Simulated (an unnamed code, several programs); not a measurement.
InGaN₂, ordered on the wurtzite lattice (P3m1) with 4 atoms a cell, relaxed with PBE in the unnamed code (plane waves, PAW): it is trigonal, P3m1 (No. 156); conventional cell a = 3.396 Å, c = 5.561 Å, 13.88 Å³ an atom. Around Ga lie 4 N at 1.95–2.05 Å; around In lie 4 N at 2.13–2.20 Å; around N lie 1 Ga at 1.95 Å and 3 In at 2.13 Å; around N lie 3 Ga at 2.05 Å and 1 In at 2.20 Å. The cell was then scaled with its shape and fractional coordinates held, which makes it stiffer than a relaxed compression. No spin polarisation. The prototype was imposed, so other structures may be more stable.

| V (Å³/atom) | E (meV/atom) |
| --- | --- |
| 13.049 | 24.97 |
| 13.882 | 0.00 |
| 14.299 | 5.24 |
| 14.715 | 19.88 |

Q: Pass a cubic E = c₀ + c₁u + c₂u² + c₃u³, with u = V − 13.986 Å³, through these points.

A: c₀ = 0.32, c₁ = +6.395, c₂ = 31.031, c₃ = -4.1243 (meV and Å³).

Q: Where is the minimum, and what bulk modulus follows?

A: dE/du = 0 at u = -0.101, so V₀ = 13.88 Å³. B = V₀ d²E/dV² = 13.88 × (2c₂ + 6c₃u) = 13.88 × 64.562 = 896 meV/Å³, and 1 meV/Å³ is 0.16022 GPa: 144 GPa. A third-order Birch-Murnaghan fit to all five points gives 13.88 Å³ and 142 GPa.

Q: Predict the energy and the pressure at the withheld volume, 13.466 Å³.

A: With u = -0.520: E ≈ 5.97 meV and P = −dE/dV ≈ +4.68 GPa. The run gives 5.85 meV and, from its stress, +4.66 GPa.

Time and hardware: 5 of the runs behind this (PBE single point; inputs of 4 atoms) needed 1.5 to 1.8 s of wall time each (median 1.5 s), on 2 threads of Intel Xeon 6975P-C (Granite Rapids). Launch command: `dft run input.yaml --threads 2 --pin off --max-ram 2764MiB --backend cpu --events-out ev --progress --plain --runs-dir out`. The hosts were shared with other jobs. The unnamed code was a development build.
